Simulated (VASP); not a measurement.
A run of VASP 6.6.1 is set up as follows.

Contents of INCAR:

```
SYSTEM = InGaAsP
ALGO = Fast ; EDIFF = 1E-7
ENCUT = 520 ; GGA = PE
ISIF = 2 ; ISMEAR = 0
KPAR = 2 ; LASPH = .TRUE.
LCHARG = .TRUE. ; LREAL = .FALSE.
LVHAR = .TRUE. ; LWAVE = .FALSE.
NELM = 80 ; PREC = Accurate
SIGMA = 0.05
```

Contents of KPOINTS:

```
k-points
0
G
  7 5 4
  0 0 0
```

POSCAR

```
InGaAsP
1.0
    4.1203589013      0.0000000000      0.0000000000
    0.0000000000      5.8270674400      0.0000000000
    0.0000000000      0.0000000000      8.2426115626
Ga As In P
2 2 2 2
Direct
    0.0000000000      0.0000000000      0.0000000000
    0.5000000000      0.5000000000      0.2427446325
    0.0000000000      0.2500000000      0.2427446325
    0.5000000000      0.7500000000      0.0000000000
    0.0000000000      0.0000000000      0.4854892649
    0.5000000000      0.5000000000      0.7427446325
    0.0000000000      0.2500000000      0.7427446325
    0.5000000000      0.7500000000      0.4854892649
```

Potentials or basis: VASP PAW PBE potentials, release 64 (Ga_d, As, In_d, P).

Launch:

```bash
$ cat potpaw_PBE.64/Ga_d/POTCAR potpaw_PBE.64/As/POTCAR potpaw_PBE.64/In_d/POTCAR potpaw_PBE.64/P/POTCAR > POTCAR
$ mpirun -np 2 vasp_std > vasp.out
```

Q: Estimate the largest force.

A: 1.719 eV/Å.

Q: Estimate the band gap on the k mesh.

A: 0.33 eV, direct.

Stress tensor (GPa, compression positive):
```
 1.17  0.00  0.00
 0.00  1.36 -0.53
 0.00 -0.53  1.67
```

Caveat: spin-orbit coupling is left out, which moves the levels of the heavy elements. A hybrid or GW would open this gap; PBE tends to underestimate it.

The VASP run behind this (8 atoms in its input) took 5.7 min of wall time on 2 MPI ranks of Intel Xeon Platinum 8259CL (Skylake/Cascade Lake). The host was shared with other jobs, which can slow a run.
